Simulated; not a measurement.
The calculation used an electronic-structure code, DFT PBE, scalar-relativistic, plane waves, PAW. All cells share a 420 eV cutoff and Γ-centred k meshes spaced at most about 0.3 Å⁻¹ (about 0.25 or finer for metals, 2π included). No spin polarisation.

These are static total energies at zero pressure.

Question: Order these relaxed structures of RbNa3Te2 by energy, lowest first, with the energy over the lowest of them.
A. Space group P6/mmm (No. 191), hexagonal, a = 7.524 Å, c = 4.565 Å. Rb has 6 Te at 4.34 Å, 12 Na at 4.40 Å and 2 Rb at 4.57 Å; Na is surrounded by 4 Te at 3.15 Å, 4 Na at 3.76 Å and 4 Rb at 4.40 Å; Te has 6 Na at 3.15 Å, 3 Rb at 4.34 Å and 5 Te at 4.34–4.57 Å.
B. Space group R-3m (No. 166), trigonal, a = 6.745 Å, c = 24.893 Å. Rb is surrounded by 6 Te at 4.36 Å and 6 Na at 4.58 Å; Na is surrounded by 2 Te at 2.92 Å, 4 Na at 3.37 Å and 2 Rb at 4.58 Å; Te has 3 Na at 2.92 Å and 3 Rb at 4.36 Å.
C. Space group P-6m2 (No. 187), hexagonal, a = 5.135 Å, c = 8.267 Å. Rb is surrounded by 3 Na at 2.96 Å, 6 Te at 3.66 Å and 2 Na at 4.13 Å; around Na on its first site lie 3 Na at 2.96 Å, 6 Te at 3.57 Å and 2 Rb at 4.13 Å; around Na on its second site lie 3 Rb at 2.96 Å and 6 Te at 3.66 Å; around Te lie 9 Na at 3.57–3.66 Å, 3 Rb at 3.66 Å, 1 Te at 3.96 Å and 1 Te at 4.31 Å; 1 more site not described.
D. Space group I4/mmm (No. 139), tetragonal, a = 7.273 Å, c = 11.947 Å. Rb has 2 Te at 3.30 Å and 4 Na at 3.64 Å; around Na on a site of symmetry mmm lie 2 Na at 3.64 Å and 2 Rb at 3.64 Å; Na on a site of symmetry 4/mmm has 2 Te at 2.68 Å and 4 Na at 3.64 Å; Te has 1 Na at 2.68 Å and 1 Rb at 3.30 Å.

Answer: A (0 meV/atom), C (153 meV/atom), B (170 meV/atom), D (727 meV/atom). Counting Te atoms around Na and Rb (those within 1.25 times the shortest such distance or 1.15 times the sum of covalent radii, 1.27 where that leaves under three; the shortest distance is added where it exceeds 1.18 times the sum of covalent radii; a slash parts the counts of unlike sites): A has Rb 6 from 4.3 Å, Na 4; C has Rb 6, Na 6/6 from 3.7 Å; B has Rb 6 from 4.4 Å, Na 2; D has Rb 2, Na 2/8 from 4.5 Å. All come from invented guesses. The lowest form computed isn't among them: it has space group P-3m1 (No. 164), 34.4 Å³/atom and lies 185 meV/atom below the best shown.

For metals, differences of a few meV/atom aren't resolved. Spin–orbit coupling, which can matter for Te, is left out. Cells relaxed within their symmetry can be saddle points. Some candidate types were left out of the draw beforehand, so a known form may be missing.
